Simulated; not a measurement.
Consider a crystal of ZnCd3Se3S in space group P3m1 (No. 156), with Zn on 1a; Cd on 1c, 1b and 1b; Se on 1c, 1a and 1b; S on 1b. The guess for ZnCd3Se3S was proposed by analogy with related compounds.

Theory: DFT PBE, scalar-relativistic, plane waves, PAW. Cutoff 420 eV, Γ-centred mesh, Gaussian smearing, no spin polarisation.

The zero of energy is the elements' standard structures at the same level; no fitted shifts are applied.

Question: Predict the relaxed structure.

Answer:

Space group P3m1 (No. 156). a = 4.238 Å, b = 4.238 Å, c = 14.023 Å, α = 90.00°, β = 90.00°, γ = 120.00°
```csv
atom,site,symmetry,x,y,z
Zn,1a,3m.,0.0000,0.0000,0.9937
Cd,1c,3m.,0.6667,0.3333,0.5038
Cd,1b,3m.,0.3333,0.6667,0.7662
Cd,1b,3m.,0.3333,0.6667,0.2416
Se,1c,3m.,0.6667,0.3333,0.6938
Se,1a,3m.,0.0000,0.0000,0.1704
Se,1b,3m.,0.3333,0.6667,0.4316
S,1b,3m.,0.3333,0.6667,0.9489
```

Zn is surrounded by 1 Se at 2.48 Å and 3 S at 2.53 Å; Cd on its first site has 4 Se at 2.65–2.66 Å; Se on its first site has 4 Cd at 2.65–2.66 Å; S has 3 Zn at 2.53 Å and 1 Cd at 2.56 Å; 4 more sites not described. Another local minimum with the same sites may exist.

Question: Where does its energy lie, and is it a metal?

Answer: The formation energy is −0.622 eV/atom and the gap on the 12×12×4 mesh of the 8-atom cell is 0.51 eV.

The last run used Gaussian smearing of 0.02 eV. Kohn–Sham gaps at this level usually fall short of measured ones. The reference forms of S and Se are held partly by dispersion forces, which this level lacks. A later test with randomly moved atoms came back to the same energy, though modes that don't fit the test's cell weren't probed. Another cell of the same search, in R3m, lies 29 meV/atom lower, so this cell isn't the stable form at this level.

Cost: 3 of the runs behind this (PBE cell relaxation; inputs of 8 atoms) needed 21 s to 7.3 min of wall time each, on one thread of Intel Xeon Platinum 8259CL (Skylake/Cascade Lake). Launch command: `dft run input.yaml --threads 1 --pin off --max-ram 2560MiB --backend cpu --events-out ev --progress --plain --runs-dir out`. The hosts were shared with other jobs. The program was a development build.
